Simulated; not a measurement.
# HfF4: from a guess to a relaxed structure, part 2 of 2

Where does this trial cell of HfF4 go when cell and atoms are let free?

DFT PBE, scalar-relativistic, plane waves, PAW.

**4. Final relaxation**

The end of the coarse run is the new start.

File input.yaml:

```yaml
crystal:
  lattice:
    - [3.5784647854, 0.0, 0.0]
    - [0.0, 3.5784647854, 0.0]
    - [0.0, 0.0, 28.50221224]
  atoms:
    - { symbol: Hf, position: [0.5, 0.5, 0.2982224653] }
    - { symbol: F, position: [0.5, 0.0, 0.3391526114] }
    - { symbol: F, position: [0.0, 0.5, 0.2572923192] }
    - { symbol: F, position: [0.5, 0.0, 0.2572923192] }
    - { symbol: F, position: [0.0, 0.5, 0.3391526114] }
  periodic: [true, true, false]
basis:
  ecutwfc: 420
kpoints:
  mp_grid: { grid: [6, 6, 1] }
hamiltonian:
  xc: pbe
scf:
  occupations: { method: gaussian, width: 0.02 }
output:
  forces: true
  stress: true
  eigenvalues: true
  write_density: true
  write_potential: true
  elf: true
  volumetric_format: npy
relax:
  adjacent_minimum: "off"
  f_tol: 0.01
  max_steps: 80
  cell: { stress_2d_tol: 0.02 }
```

Command:

```bash
$ dft run input.yaml --threads 1 --pin off --max-ram 2048MiB --backend cpu --events-out ev --progress --plain --runs-dir out
```

The program printed:

```text
Warning: RAYON_NUM_THREADS=1 ignored (pool sized by the plan → 1); use --threads N
Engine: dft, x86_64-unknown-linux-gnu
Pseudopotentials: kind: paw
Pseudopotential: Hf, paw, valence charge 26, recommended cutoff 420 eV (normal), Hf.paw
Pseudopotential: F, paw, valence charge 7, recommended cutoff 420 eV (normal), F.paw
Functional definition: PBE
  parameter kappa = 0.804
  parameter beta = 0.06672455060314922
  exchange = pbe_x(kappa = kappa, mu = beta*pi^2/3)
  correlation = pbe_c(beta = beta)
Crystal: 5 atoms, lattice volume = 364.983 Å³
Basis set: ecut = 420 eV, 7075 PW (Γ), exchange–correlation on 48×48×384 points (8 copies of the dense FFT grid, shifted against one another)
Bands: 33, of which v1, the nominal top of the filled ones, is band 27 counted from 1 (26 counted from 0)
Symmetry: 16 space group operations
Space group: P4/mmm (ITA 123), of the structure as read, at distance tolerance 7.1e-5 Å
k-points: 10 of 36
Non-local potential: Hf, projectors of the file, l = 0: 3, l = 1: 2, l = 2: 2, l = 3: 3
Non-local potential: F, projectors of the file, l = 0: 2, l = 1: 2, l = 2: 1
PAW form: soft (Blöchl's): semilocal exchange-correlation on the pseudo side does not see the compensation charge
PAW one-centre angular grid: Hf, 590 points (default); XC on 64 Gauss nodes
PAW one-centre angular grid: F, 110 points (default); XC on 64 Gauss nodes
Initial density: superposition of atomic densities (neutral atoms: chi_scale 0, normalization atom), corrected by the library's trained network
Initial wavefunctions: pseudopotential atomic-orbital guess
Functional: x = pbe(κ = 0.804, μ = 0.2195149727645171), c = pbe(β = 0.06672455060314922)
SCF iter   1: F=—  HF=-18961.655862 eV  |F-HF|=—  |Δ(HF+E_count)|=         —  Δρ=1.26e-3  dr2=5.00e-3  ethr=1.77e-3  ⟨swp⟩=13.0  Hψ=2109  notcnv=0
preconditioner: auto → Resta (q_TF=auto, 1.984 Å⁻¹)  ε∞=1.6  [insulator: Δε(μ)=5.785 eV  Ē_g=18.553 eV  σ=0.020 eV  W_gap=1.00  n_scr=54 (ndim 8)  ℏωp=14.0 eV  f_vac=0.822  D(μ)=0.00/eV (n_scr^D=0)  ε∞_Penn≈1.6  vacuum switching on, ρ_ref=2.5e-2 e/Å³]
SCF iter   2: F=—  HF=-18961.657153 eV  |F-HF|=—  |Δ(HF+E_count)|=   1.29e-3  Δρ=7.51e-4  dr2=1.07e-3  ethr=9.25e-6  ⟨swp⟩=3.8  Hψ=1001  notcnv=0  defer=13
SCF iter   3: F=—  HF=-18961.657139 eV  |F-HF|=—  |Δ(HF+E_count)|=   1.36e-5  Δρ=2.70e-4  dr2=1.15e-4  ethr=1.99e-6  ⟨swp⟩=3.0  Hψ=678  notcnv=0  defer=13
SCF iter   4: F=—  HF=-18961.657379 eV  |F-HF|=—  |Δ(HF+E_count)|=   2.39e-4  Δρ=7.68e-5  dr2=8.57e-6  ethr=2.13e-7  ⟨swp⟩=3.0  Hψ=707  notcnv=0  defer=13
SCF iter   5: F=—  HF=-18961.658080 eV  |F-HF|=—  |Δ(HF+E_count)|=   7.01e-4  Δρ=1.40e-5  dr2=2.64e-7  ethr=1.59e-8  ⟨swp⟩=3.7  Hψ=833  notcnv=0  defer=13
iter 6 did not close the SCF: its close was put off until two iterations running show no level that it waits for move by more than its bar (scf_convergence_deferred on its scf_iter line)
SCF iter   6: F=-18961.658080 eV  HF=-18961.658080 eV  |F-HF|=3.44e-8  |Δ(HF+E_count)|=   4.01e-7  Δρ=4.25e-6  dr2=2.43e-8  ethr=1.85e-10  ⟨swp⟩=24.4  Hψ=3629  notcnv=0
iter 7 did not close the SCF: its close was put off until two iterations running show no level that it waits for move by more than its bar (scf_convergence_deferred on its scf_iter line)
SCF iter   7: F=-18961.658080 eV  HF=-18961.658080 eV  |F-HF|=3.22e-9  |Δ(HF+E_count)|=   7.35e-8  Δρ=9.33e-7  dr2=2.35e-9  ethr=4.50e-11  ⟨swp⟩=12.6  Hψ=2682  notcnv=0
SCF iter   8: F=-18961.658080 eV  HF=-18961.658080 eV  |F-HF|=1.12e-9  |Δ(HF+E_count)|=   3.65e-9  Δρ=1.74e-7  dr2=4.79e-11  ethr=4.36e-12  ⟨swp⟩=9.2  Hψ=2490  notcnv=0
SCF 1 converged in 8 iterations: F = -18961.658080 eV  dr2 = 4.79e-11
relax step   1: F+E_penalty+E_count = -18961.65808024 eV  Δ(F+E_penalty+E_count) = +0.000e0 eV  max|allowed force component| = 2.042e-3 eV/Å  Δτ_max = 0.0000 Å  P = -0.058 N/m  Ω = 364.983 Å³  fix = [c, alpha, beta]  reactions: c +0.000 N/m  (8 SCF iters, dr2 threshold 1.00e-7 eV, accepted)
Crystal: 5 atoms, lattice volume = 364.760 Å³
Initial density: handed on by an earlier stage of this run
Initial wavefunctions: those handed on with the density
iter 1 solved again at ethr=7.96e-9 eV; its pass at ethr=3.10e-3 eV (dr2=4.30e-6 eV) is discarded
SCF iter   1: F=—  HF=-18961.657756 eV  |F-HF|=—  |Δ(HF+E_count)|=         —  Δρ=2.82e-5  dr2=2.32e-6  ethr=7.96e-9  ⟨swp⟩=3.5  Hψ=1812  notcnv=0
preconditioner: auto → Resta (q_TF=auto, 1.984 Å⁻¹)  ε∞=1.6  [insulator: Δε(μ)=5.729 eV  Ē_g=18.549 eV  σ=0.020 eV  W_gap=1.00  n_scr=54 (ndim 8)  ℏωp=14.0 eV  f_vac=0.822  D(μ)=0.00/eV (n_scr^D=0)  ε∞_Penn≈1.6  vacuum switching on, ρ_ref=2.5e-2 e/Å³]
SCF iter   2: F=—  HF=-18961.658292 eV  |F-HF|=—  |Δ(HF+E_count)|=   5.36e-4  Δρ=1.35e-5  dr2=4.19e-7  ethr=4.30e-9  ⟨swp⟩=2.3  Hψ=559  notcnv=0
SCF iter   3: F=—  HF=-18961.658292 eV  |F-HF|=—  |Δ(HF+E_count)|=   1.34e-8  Δρ=6.01e-6  dr2=1.17e-7  ethr=7.76e-10  ⟨swp⟩=3.2  Hψ=599  notcnv=0
SCF iter   4: F=-18961.658292 eV  HF=-18961.658292 eV  |F-HF|=3.75e-9  |Δ(HF+E_count)|=   5.28e-9  Δρ=1.36e-6  dr2=3.07e-9  ethr=1.03e-11  ⟨swp⟩=13.0  Hψ=3403  notcnv=0
SCF 2 converged in 4 iterations: F = -18961.658292 eV  dr2 = 3.07e-9
relax step   2: F+E_penalty+E_count = -18961.65829153 eV  Δ(F+E_penalty+E_count) = -2.113e-4 eV  max|allowed force component| = 2.974e-3 eV/Å  Δτ_max = 0.0002 Å  P = -0.001 N/m  Ω = 364.760 Å³  energy of the carried Pulay correction = +1.993e-4 eV  fix = [c, alpha, beta]  reactions: c +0.000 N/m  (4 SCF iters, dr2 threshold 5.56e-9 eV, accepted)
Initial wavefunctions: pseudopotential atomic-orbital guess (no wavefunctions were taken with the density)
iter 1 solved again at ethr=4.18e-7 eV; its pass at ethr=3.10e-3 eV (dr2=2.26e-4 eV) is discarded
SCF iter   1: F=—  HF=-18961.657331 eV  |F-HF|=—  |Δ(HF+E_count)|=         —  Δρ=6.06e-6  dr2=3.04e-8  ethr=4.18e-7  ⟨swp⟩=5.2  Hψ=3370  notcnv=0
eigensolver tolerance schedule: the retry pair's looser diagonalisation over-reported the residual by 7417.06 of it (diagonalisation noise at an unbounded share of the residual, at the tolerance the schedule requests for it); recorded, not acted on — ethr = c·dr2/N_el stays at c = 1.0e-1
preconditioner: auto → Resta (q_TF=auto, 1.984 Å⁻¹)  ε∞=1.6  [insulator: Δε(μ)=5.728 eV  Ē_g=18.549 eV  σ=0.020 eV  W_gap=1.00  n_scr=54 (ndim 8)  ℏωp=14.0 eV  f_vac=0.822  D(μ)=0.00/eV (n_scr^D=0)  ε∞_Penn≈1.6  vacuum switching on, ρ_ref=2.5e-2 e/Å³]
SCF iter   2: F=—  HF=-18961.658009 eV  |F-HF|=—  |Δ(HF+E_count)|=   6.77e-4  Δρ=2.56e-6  dr2=1.18e-8  ethr=5.64e-11  ⟨swp⟩=5.4  Hψ=1189  notcnv=0
SCF iter   3: F=—  HF=-18961.658009 eV  |F-HF|=—  |Δ(HF+E_count)|=  2.18e-10  Δρ=1.31e-6  dr2=1.22e-9  ethr=2.18e-11  ⟨swp⟩=2.7  Hψ=512  notcnv=0
SCF iter   4: F=—  HF=-18961.658009 eV  |F-HF|=—  |Δ(HF+E_count)|=   1.36e-9  Δρ=3.98e-7  dr2=2.42e-10  ethr=2.27e-12  ⟨swp⟩=2.9  Hψ=647  notcnv=0
SCF iter   5: F=—  HF=-18961.658009 eV  |F-HF|=—  |Δ(HF+E_count)|=  1.16e-10  Δρ=9.59e-8  dr2=1.44e-11  ethr=1.00e-12  ⟨swp⟩=3.4  Hψ=750  notcnv=0
SCF iter   6: F=-18961.658009 eV  HF=-18961.658009 eV  |F-HF|=0.00e0  |Δ(HF+E_count)|=  1.46e-11  Δρ=3.94e-8  dr2=2.89e-12  ethr=1.00e-12  ⟨swp⟩=11.9  Hψ=2209  notcnv=0
SCF 3 converged in 6 iterations: F = -18961.658009 eV  dr2 = 2.89e-12
relax step   3: F+E_penalty+E_count = -18961.65800852 eV  Δ(F+E_penalty+E_count) = +2.830e-4 eV  max|allowed force component| = 2.993e-3 eV/Å  Δτ_max = 0.0000 Å  P = -0.005 N/m  Ω = 364.760 Å³  fix = [c, alpha, beta]  reactions: c +0.000 N/m  stress off target by 4.96e-3 N/m on what of the cell is left free  SCF on the basis re-selected at this cell (its energy is not comparable with the rows above)  (6 SCF iters)
basis re-selected at this cell: Δ(F+E_penalty+E_count) = +2.830e-4 eV, ΔP = -0.004 N/m vs the last step (what re-selecting the basis moved, of the pressure what is left beyond the Pulay correction that the steps carried, after the strain that the cell walked since its last selection, with what the two solves' SCF thresholds leave and, on support functions, any second-order correction that the steps lacked; it is no measure of the basis error at this ecutwfc). This SCF's stress stands 4.96e-3 N/m from its target on what of the cell is left free (relax.cell.stress_2d_tol is 2.00e-2 N/m) and its largest allowed force component is 2.99e-3 eV/Å (relax.f_tol is 1.00e-2 eV/Å): within both
SCF converged after 6 iterations
Free energy (F): -18961.658009 eV
Harris-Foulkes:  -18961.658009 eV  (|F-HF|=0.00e0)
Internal energy: -18961.658009 eV  (E = F + TS)
E sigma→0 (E₀):  -18961.658009 eV
Fermi energy:    -6.622744 eV
--- Per-component energies (eV) ---
  E_band       = -1170.366684
  E_kinetic    = 1240.011722
  E_local      = -132614.231342  (includes V_loc(G=0)·N_el)
  E_nonlocal   = -949.985120
  E_hartree    = 65330.025830
  E_xc         = -616.523753
  E_vxc        = -671.785651  (∫ρ·V_xc dr)
  E_paw        = -7727.131115  (= ΣΔE_a)
  E_vpaw       = 1165.563581  (= ΣTr[D̂ρ^β])
  E_aug_tail   = 0.008324  (compensation charges beyond the density's cutoff)
  E_ewald      = 56376.167447
  E_smearing   = -0.000000  (= −TS)
  E_closure    = 0.000000  (closes the sum)
  Σ components = -18961.658009   (vs F -18961.658009, Δ=0.00e0)
--- Forces (eV/Å), atoms counted from 1 ---
  atom   1  Hf     0.00000000    -0.00000000     0.00000000
  atom   2  F      0.00000000     0.00000000    -0.00299264
  atom   3  F      0.00000000     0.00000000     0.00299264
  atom   4  F      0.00000000     0.00000000     0.00299264
  atom   5  F      0.00000000     0.00000000    -0.00299264
  max |Σ_I F_I| component: 3.16e-30 eV/Å
--- 2D stress c σ (N/m, compression-positive) ---
       -0.004962       0.000000       0.000000
        0.000000      -0.004962       0.000000
        0.000000       0.000000       0.000000
  P = ½ c Tr σ = -0.0050 N/m
--- Band table (eV; the first three rows and the last of 10) ---
  k-point 0: bands = ["-69.8957", "-38.7301", "-38.4503", "-38.4503", "-31.0159", "-30.1851", "-29.8662", "-29.5286", "-19.7759", "-19.7759", "-19.7596", "-19.7372", "-19.7372", "-19.7361", "-19.6800", "-13.7543", "-13.7543", "-13.6223", "-12.7993", "-12.3363", "-12.3363", "-10.7366", "-10.4124", "-10.4124", "-10.2100", "-10.2100", "-10.0348", "-3.6966", "-3.6247", "-1.6843 (-1.6843°)", "-0.4402 (-0.4420°)", "-0.0356", "0.1070"]
  k-point 1: bands = ["-69.8944", "-38.7041", "-38.5581", "-38.4474", "-30.8756", "-30.1233", "-29.8975", "-29.5919", "-19.7747", "-19.7702", "-19.7622", "-19.7440", "-19.7383", "-19.7348", "-19.6977", "-13.6653", "-13.4590", "-13.3847", "-13.0042", "-12.2709", "-12.2327", "-10.7377", "-10.7325", "-10.6564", "-10.3335", "-10.2871", "-10.1022", "-3.5414", "-3.5278", "-1.1907 (-1.1907°)", "-0.3918 (-0.3920°)", "-0.0911", "0.2097"]
  k-point 2: bands = ["-69.8917", "-38.7610", "-38.6512", "-38.4415", "-30.6639", "-30.0078", "-29.9391", "-29.6679", "-19.7730", "-19.7725", "-19.7623", "-19.7510", "-19.7427", "-19.7297", "-19.7223", "-13.4656", "-13.4405", "-12.9957", "-12.4892", "-12.1015", "-12.0659", "-11.3034", "-11.1858", "-10.7958", "-10.6025", "-10.4857", "-10.2725", "-3.6092", "-3.2314", "-1.0670", "-0.4910 (-0.4910°)", "0.4540", "0.4576"]
  k-point 9: bands = ["-69.8851", "-38.8415", "-38.8415", "-38.5193", "-30.0554", "-30.0554", "-29.7929", "-29.7929", "-19.7927", "-19.7768", "-19.7630", "-19.7630", "-19.7564", "-19.7290", "-19.7290", "-14.3531", "-13.7704", "-12.6453", "-12.2410", "-12.0313", "-12.0010", "-12.0010", "-10.6601", "-10.6601", "-10.6284", "-9.7667", "-9.4869", "-3.5694", "-3.3178", "-1.9093", "-1.9093", "-0.1849", "4.1928"]
  ° read free of the cell's end (the report's vacuum.weakly_bound_levels)
--- Relaxed structure (2 steps of the walk, 2 accepted, 1 SCFs on fresh bases) ---
  F+E_penalty+E_count = -18961.65800852 eV   max|allowed force component| = 2.993e-3 eV/Å   (the final SCF, on the basis selected at the relaxed cell)
  cell:  # Å, volume = 364.7598 Å³
    - [3.577372613917165, -1.205470419845153e-35, 0.0]
    - [-1.205470419845153e-35, 3.577372613917165, 0.0]
    - [0.0, 0.0, 28.50221224]
  atoms:
    - { symbol: Hf, position: [0.5, 0.5, 0.2982224653] }
    - { symbol: F, position: [0.5, -1.0091251031613593e-36, 0.33916111871307253] }
    - { symbol: F, position: [6.727500687742397e-36, 0.5, 0.25728381188692745] }
    - { symbol: F, position: [0.5, -1.6818751719355966e-37, 0.25728381188692745] }
    - { symbol: F, position: [3.3409558876152446e-52, 0.5, 0.33916111871307253] }
```

Wall time 40 s (1 thread of Intel Xeon Platinum 8259CL at 2.50GHz (Skylake/Cascade Lake), shared host); peak memory 0.59 GiB.

The steps of the relaxation:

| step | energy from step 1 (eV/cell) | largest force component (eV/Å) | area (Å²) |
| --- | --- | --- | --- |
| 1 | 0.0000 | 0.0020 | 12.805 |
| 2 | -0.0002 | 0.0030 | 12.798 |
| 3 | 0.0001 | 0.0030 | 12.798 |

Step 1 is the start. The plane-wave basis is chosen anew at step 3, where the geometry repeats and the energy can jump.

```
                                                 before            after
                                 a (Å)            3.578            3.577
                                 b (Å)            3.578            3.577
                                 γ (°)             90.0             90.0
                        area (Å²/atom)             2.56             2.56
thickness between outermost nuclei (Å)             2.33             2.33
                 shortest distance (Å)            2.136            2.136
                           layer group  p4/mmm (No. 61)  p4/mmm (No. 61)
```

Density in a lattice plane of the grid's cell (edges 3.58 and 28.50 Å, at 0.500 of the third edge), which holds Hf and F.

Values in e/Å³, 12 rows by 6 columns:
```
 0.00  0.00  0.00  0.00  0.00  0.00
 0.00  0.00  0.00  0.00  0.00  0.00
 0.00  0.00  0.00  0.00  0.00  0.00
 0.00  0.00  0.00  0.00  0.00  0.00
 0.00  0.00  0.00  0.00  0.00  0.00
 0.00  0.00  0.00  0.00  0.00  0.00
 0.00  0.00  0.00  0.00  0.00  0.00
11.77  1.90  0.32  0.69  0.32  1.90
11.30  1.67  0.13  0.06  0.13  1.67
 0.00  0.00  0.00  0.00  0.00  0.00
 0.00  0.00  0.00  0.00  0.00  0.00
 0.00  0.00  0.00  0.00  0.00  0.00
```
Columns run along the first of these edges and rows up along the second, over one cell in 6 and 12 even steps from the bottom left corner. Atoms in the plane (fractional): Hf at (0.50, 0.30), F at (0.00, 0.26), F at (1.00, 0.34).

ELF in the same plane.

Ten even steps from '0' (0.00) to '9' (0.82):
```
000000
000000
000000
000000
000000
000000
000000
000000
000000
000000
000000
000000
891019
109990
791019
100000
000000
000000
000000
000000
```
Columns run along the first of these edges and rows up along the second, over one cell in 6 and 20 even steps from the bottom left corner. Atoms in the plane (fractional): Hf at (0.50, 0.30), F at (0.00, 0.26), F at (1.00, 0.34).

Both are smooth fields of the valence electrons: close to the nuclei they are not physical.

The highest ELF values outside the cores: 0.84 in the shell around F, 0.6 Å from F.

**5. Changing settings: eigensolver.kind davidson**

File input.yaml:

```yaml
crystal:
  lattice:
    - [3.5773726139, 0.0, 0.0]
    - [0.0, 3.5773726139, 0.0]
    - [0.0, 0.0, 28.50221224]
  atoms:
    - { symbol: Hf, position: [0.5, 0.5, 0.2982224653] }
    - { symbol: F, position: [0.5, 0.0, 0.3391611187] }
    - { symbol: F, position: [0.0, 0.5, 0.2572838119] }
    - { symbol: F, position: [0.5, 0.0, 0.2572838119] }
    - { symbol: F, position: [0.0, 0.5, 0.3391611187] }
  periodic: [true, true, false]
basis:
  ecutwfc: 420
kpoints:
  mp_grid: { grid: [6, 6, 1] }
hamiltonian:
  xc: pbe
scf:
  occupations: { method: gaussian, width: 0.02 }
  eigensolver: { kind: davidson }
output:
  forces: true
  eigenvalues: true
  stress: true
```

Command:

```bash
$ dft run input.yaml --threads 1 --pin off --max-ram 2048MiB --backend cpu --events-out ev --progress --plain --runs-dir out
```

The program printed, shortened:

```text
Warning: RAYON_NUM_THREADS=1 ignored (pool sized by the plan → 1); use --threads N
[...]
[... 4 set-up lines as earlier in the session ...]
[...]
Crystal: 5 atoms, lattice volume = 364.760 Å³
Basis set: ecut = 420 eV, 7075 PW (Γ), exchange–correlation on 48×48×384 points (8 copies of the dense FFT grid, shifted against one another)
Bands: 33, of which v1, the nominal top of the filled ones, is band 27 counted from 1 (26 counted from 0)
[... 2 set-up lines as earlier in the session ...]
k-points: 10 of 36
[...]
SCF iter   1: F=—  HF=-18961.655327 eV  |F-HF|=—  |Δ(HF+E_count)|=         —  Δρ=1.23e-3  dr2=4.80e-3  ethr=1.77e-3  ⟨swp⟩=13.4  Hψ=1505  notcnv=1
[...]
SCF converged after 7 iterations
an eigenvalue changed by more than its tolerance at an iteration that met the thresholds in force, so the SCF went on 1 time: the last check found none over its tolerance
Free energy (F): -18961.658009 eV
[...]
E sigma→0 (E₀):  -18961.658009 eV
Fermi energy:    -6.622816 eV
[...]
--- Forces (eV/Å), atoms counted from 1 ---
  atom   1  Hf     0.00000000     0.00000000     0.00000000
  atom   2  F      0.00000000     0.00000000    -0.00302838
  atom   3  F      0.00000000     0.00000000     0.00302838
  atom   4  F      0.00000000     0.00000000     0.00302838
  atom   5  F      0.00000000     0.00000000    -0.00302838
[...]
--- 2D stress c σ (N/m, compression-positive) ---
       -0.005013       0.000000       0.000000
        0.000000      -0.005013       0.000000
        0.000000       0.000000       0.000000
  P = ½ c Tr σ = -0.0050 N/m
--- Band table (eV; the first three rows and the last of 10) ---
[...]
  ° read free of the cell's end (the report's vacuum.weakly_bound_levels)
```

Run time: 16 s. Hardware: 1 thread of Intel Xeon Platinum 8259CL at 2.50GHz (Skylake/Cascade Lake), shared host; peak memory 0.56 GiB.

| run | ending | energy change | gap (eV) | force (eV/Å) | cycles | time |
| --- | --- | --- | --- | --- | --- | --- |
| step 4 | converged | 0 | 5.73 | 0.00 | - | 40 s |
| variant | converged | 0.0 meV/atom | 5.73 | 0.00 | 7 | 16 s |

The changed solver doesn't alter the result here (within 0.5 meV/atom).

**6. Outcome**

The summary covers parts 1 to 2.

```
                                                              quantity                                value
                                symmetry at the end (tolerance 0.02 Å)          layer group p4/mmm (No. 61)
                                                          relaxed cell  a = 3.577 Å, b = 3.577 Å, γ = 90.0°
                                                                  area                         2.56 Å²/atom
                                    thickness between outermost nuclei                               2.33 Å
energy over the elements (uncorrected; H, N, O, F and Cl as molecules)                        -3.58 eV/atom
                                                       gap on the mesh                              5.73 eV
```

The layer group p4/mmm (No. 61) is kept, at nearly the size of the first guess. It lies below the elements, which doesn't yet make it stable: competing phases were not computed in this session. No finished test with a distortion of lower symmetry is shown, so the end may be a saddle point. These runs have no spin-orbit coupling; with Hf it would split and shift bands.
